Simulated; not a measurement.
Level of theory: DFT PBE, scalar-relativistic, plane waves, PAW. Cutoff 420 eV, Γ-centred meshes of about 0.25 Å⁻¹ or finer for metals and 0.3 Å⁻¹ for insulators (2π included), Gaussian smearing. Collinear spin where magnetic atoms keep a moment.

Temperature and zero-point effects are left out.

Two relaxed structures of Yb₂SF₄:

1. (ferromagnetic moments up to 0.5 μB)

```
CELL_PARAMETERS angstrom
3.51011 0.00000 0.00000
0.00000 3.51011 0.00000
0.00000 0.00000 8.32131
ATOMIC_POSITIONS crystal
Yb 0.50000 0.00000 0.69179
Yb 0.00000 0.50000 0.30821
S 0.50000 0.50000 0.00000
F 0.50000 0.00000 0.27228
F 0.00000 0.50000 0.72772
F 0.50000 0.50000 0.50000
F 0.00000 0.00000 0.50000
```

2. (ferromagnetic moments up to 0.4 μB)

```
CELL_PARAMETERS angstrom
5.26875 0.00000 0.00000
0.00000 5.26875 0.00000
0.00000 0.00000 4.39938
ATOMIC_POSITIONS crystal
Yb 0.50000 0.00000 0.59610
Yb 0.00000 0.50000 0.59610
S 0.00000 0.00000 0.77984
F 0.00000 0.00000 0.27254
F 0.50000 0.00000 0.10180
F 0.00000 0.50000 0.10180
F 0.50000 0.50000 0.59021
```

Question: Which is lower in energy, and by how much?

Answer: Cell 1 is lower, by 172 meV/atom. Cell 1 has space group P-4m2 (No. 115), 14.6 Å³/atom and no gap on its mesh; cell 2 has space group P4mm (No. 99), 17.4 Å³/atom and no gap. Counting F or S atoms around Yb (for each partner element, those within 1.25 times its shortest distance or 1.15 times the sum of covalent radii, where it is the nearest in units of that sum or under 1.3; a plus sign parts groups by distance over the sum of covalent radii), cell 1 has Yb 10 and cell 2 has Yb 4+2. The denser one is the lower, and pressure would at first widen the difference. Both come from trial cells of a structure search.

No Hubbard U is applied to the open shell of Yb. Another magnetic order may lie lower. In such compounds a missing gap is often an artefact of a semilocal functional without U, since the open shell pins the Fermi level. Cells relaxed within their symmetry can be saddle points.

Of two of the runs behind this (PBE cell relaxation; inputs of 7 atoms), the shorter took 10 min of wall time and the longer 16 min, on one thread of Arm Neoverse V1. Launch command: `dft run input.yaml --threads 1 --pin off --max-ram 2560MiB --backend cpu --events-out ev --progress --plain --runs-dir out`. The hosts were shared, so the times are rough. The program was a development build.
